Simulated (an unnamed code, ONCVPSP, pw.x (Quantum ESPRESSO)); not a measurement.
**What a changed setting does to a pw.x run (fcc Au)**

Potential: optimised norm-conserving Vanderbilt (ONCV), ONCVPSP 4.0.1.1 (patched build), PBEsol; core [Kr] 4d10 4f14, reference 5s2 5p6 5d10 6s1; waves: 5s+6s: rc 1.75 bohr, ncon 4, nbas 9, qcut 7.9 1/bohr, 2 projectors; 5p: rc 1.45 bohr, ncon 4, nbas 9, qcut 11.7 1/bohr, 2 projectors, debl 0.2 Ha; 5d: rc 1.60 bohr, ncon 4, nbas 7, qcut 6.7 1/bohr, 2 projectors, debl 2.9 Ha; local part: polynomial inside 0.95 bohr (lpopt 1, dvloc0 6 Ha); core correction: Teter function, fcfact 4, rcfact 1.8. In the p channel the program set the typed energies aside and used -2.198, 0.250 Ha.

The reference run (k-mesh 14³, cutoffs 110/440 Ry, Fermi–Dirac 0.01 Ry, mixing_beta 0.4, conv_thr 1e-9, no spin) gives -2.35 GPa at 17.095 Å³/atom, where all-electron LAPW gives -0.81 GPa. This run, with its own iteration cap, changes input_dft to pbee, a wrong or extreme entry chosen on purpose.

```
&control
  calculation='scf', prefix='x', pseudo_dir='./', outdir='./tmp', tstress=.true., disk_io='none'
/
&system
  ibrav=0, nat=1, ntyp=1, ecutwfc=110, ecutrho=440, nbnd=18,
  occupations='smearing', smearing='fd', degauss=0.01, input_dft='pbee'
/
&electrons
  conv_thr=1e-09, mixing_beta=0.4, electron_maxstep=70
/
ATOMIC_SPECIES
Au 1.0 Au.UPF
CELL_PARAMETERS angstrom
  0.00000000 2.04462203 2.04462203
  2.04462203 0.00000000 2.04462203
  2.04462203 2.04462203 0.00000000
ATOMIC_POSITIONS crystal
Au 0.0000 0.0000 0.0000
K_POINTS automatic
14 14 14 0 0 0
```

```bash
pw.x < Au.scf.in > Au.scf.out
```

**Question.** How does the run end?

**Answer.** It converges in 9 iterations; the free energy moves by +903.16 eV/atom and the pressure by +195.18 GPa. The name is a misspelling that pw.x reads only in part, so most of exchange and correlation is missing and the result is not meaningful.

```
Exchange-correlation= PBEE
     Message from routine setup:
     using ibrav=0 with symmetry is DISCOURAGED, use correct ibrav instead
     lattice parameter (alat)  =       5.4642  a.u.
     unit-cell volume          =     115.3628 (a.u.)^3
     number of electrons       =        19.00
     number of Kohn-Sham states=           18
     kinetic-energy cutoff     =     110.0000  Ry
     charge density cutoff     =     440.0000  Ry
     scf convergence threshold =      1.0E-09
     Exchange-correlation= PBEE
     number of k points=   104  Fermi-Dirac smearing, width (Ry)=  0.0100
     iteration #  1     ecut=   110.00 Ry     beta= 0.40
     total energy              =    -241.27366888 Ry
     estimated scf accuracy    <       6.70144792 Ry
     iteration #  2     ecut=   110.00 Ry     beta= 0.40
     total energy              =    -242.90282322 Ry
     estimated scf accuracy    <       0.01271199 Ry
     iteration #  3     ecut=   110.00 Ry     beta= 0.40
     total energy              =    -242.90569972 Ry
     estimated scf accuracy    <       0.00211432 Ry
     iteration #  4     ecut=   110.00 Ry     beta= 0.40
     total energy              =    -242.90616590 Ry
     estimated scf accuracy    <       0.00044339 Ry
     iteration #  5     ecut=   110.00 Ry     beta= 0.40
     total energy              =    -242.90630634 Ry
     estimated scf accuracy    <       0.00001958 Ry
     iteration #  6     ecut=   110.00 Ry     beta= 0.40
     total energy              =    -242.90630893 Ry
     estimated scf accuracy    <       0.00000158 Ry
     iteration #  7     ecut=   110.00 Ry     beta= 0.40
     total energy              =    -242.90630901 Ry
     estimated scf accuracy    <       0.00000015 Ry
     iteration #  8     ecut=   110.00 Ry     beta= 0.40
     total energy              =    -242.90630906 Ry
     estimated scf accuracy    <       0.00000005 Ry
     iteration #  9     ecut=   110.00 Ry     beta= 0.40
     the Fermi energy is    38.2401 ev
!    total energy              =    -242.90630907 Ry
     estimated scf accuracy    <          5.0E-10 Ry
     smearing contrib. (-TS)   =      -0.00270637 Ry
     The total energy is F=E-TS. E is the sum of the following terms:
     one-electron contribution =     -68.18697370 Ry
     hartree contribution      =      39.99494949 Ry
     xc contribution           =      -0.52533268 Ry
     ewald contribution        =    -214.18624582 Ry
     convergence has been achieved in   9 iterations
          total   stress  (Ry/bohr**3)                   (kbar)     P=     1928.26
     Message from routine punch:
     Nothing written, as per user request (disk_io='none')
```

The run took about 1.9 min on one core of a shared host (Neoverse-N1, 64 threads, 124 GiB, load 48).

The version of Quantum ESPRESSO was 7.5.
